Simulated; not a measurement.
# In3GaN4: the band gap up the ladder of functionals

One table from this session's results is given with a row withheld; the runs are named, their logs left out.

The runs shown are made with an electronic-structure code. PAW datasets, plane waves. Note: simulated data, non-magnetic, for a generated structure that need not be the stable one.

### Starting point

The cell was relaxed beforehand with r2SCAN.

Space group P-4m2 (No. 115), tetragonal; a = 3.435 Å, c = 9.802 Å in the conventional setting, 14.45 Å³ an atom. Ga has 4 N at 1.99 Å; N has 2 Ga at 1.99 Å and 2 In at 2.15 Å; In has 4 N at 2.15 Å; N has 4 In at 2.15 Å.

The structure in full:

```cif
data_structure
_symmetry_space_group_name_H-M 'P-4m2'
_symmetry_Int_Tables_number 115
_cell_length_a 3.4345
_cell_length_b 3.4345
_cell_length_c 9.8022
_cell_angle_alpha 90.000
_cell_angle_beta 90.000
_cell_angle_gamma 90.000
_cell_volume 115.63
loop_
_atom_site_label
_atom_site_type_symbol
_atom_site_symmetry_multiplicity
_atom_site_Wyckoff_symbol
_atom_site_fract_x
_atom_site_fract_y
_atom_site_fract_z
_atom_site_occupancy
Ga1 Ga 1 a 0.00000 0.00000 0.00000 1
N1 N 2 g 0.00000 0.50000 0.10331 1
In1 In 2 f 0.50000 0.50000 0.23594 1
N2 N 2 g 0.50000 0.00000 0.36795 1
In2 In 1 d 0.00000 0.00000 0.50000 1
```

Set-up of the first run:

Input file input.yaml:

```yaml
crystal:
  lattice:
    - [3.4345091182, 0.0, 0.0]
    - [0.0, 3.4345091182, 0.0]
    - [0.0, 0.0, 9.8022256277]
  atoms:
    - { symbol: Ga, position: [0.0, 0.0, 0.0] }
    - { symbol: "N", position: [0.0, 0.5, 0.1033105187] }
    - { symbol: In, position: [0.5, 0.5, 0.2359409932] }
    - { symbol: "N", position: [0.5, 0.0, 0.3679479784] }
    - { symbol: In, position: [0.0, 0.0, 0.5] }
    - { symbol: "N", position: [0.0, 0.5, 0.6320520216] }
    - { symbol: In, position: [0.5, 0.5, 0.7640590068] }
    - { symbol: "N", position: [0.5, 0.0, 0.8966894813] }
kpoints:
  mp_grid: { grid: [8, 8, 4] }
  band_path:
    path:
      - [[0.0, 0.0, 0.0], [0.0, 0.5, 0.0], [0.5, 0.5, -7.248941152719e-33], [0.0, 0.0, 0.0], [2.142733569637e-50, 0.0, 0.5], [2.142733569637e-50, 0.5, 0.5], [0.5, 0.5, 0.5], [2.142733569637e-50, 0.0, 0.5]]
      - [[0.0, 0.5, 0.0], [2.142733569637e-50, 0.5, 0.5]]
      - [[0.5, 0.5, -7.248941152719e-33], [0.5, 0.5, 0.5]]
    npoints: 10
hamiltonian:
  xc: pbe
scf:
  occupations: { method: fermi_dirac, width: 0.02 }
  n_extra_bands: 6
output:
  forces: true
  stress: true
  eigenvalues: true
```

Started as:

```bash
$ dft run input.yaml --threads 4 --pin off --max-ram 6451MiB --backend cpu --events-out ev --progress --plain --runs-dir out
```

Steps of the session up to this table: PBE bands along the symmetry lines; Single point with r2SCAN; HSE06; PBE+SOC at the same geometry.

One of the session's tables, all rows but one given; the rest of the session is left out.

| level | gap (eV) |
| --- | --- |
| PBE | 0.00 |
| r2SCAN | 0.19 |
| HSE06 | ? |
| PBE+SOC | 0.00 |

Q: Estimate the row for HSE06 from the others.

As computed: gap (eV): 0.88. In the column «gap (eV)» it is the highest.

Meshes: PBE 8×8×4, r2SCAN 8×8×4, HSE06 4×4×2, PBE+SOC 8×8×4

To keep in mind: Warnings in the runs' records: stress scf threshold loose, stress exchange threshold loose.

Timing: 4 timed runs behind this (inputs of 8 atoms) took 3.8 to 31 s of wall time each, on 4 threads of AMD EPYC 9R45 (Zen 5). Among them: PBE band structure, 3.8 s; r2SCAN single point, 5.5 s; HSE06 single point, 31 s. This isn't a like-for-like benchmark. The hosts were shared with other jobs. The program was a development build.
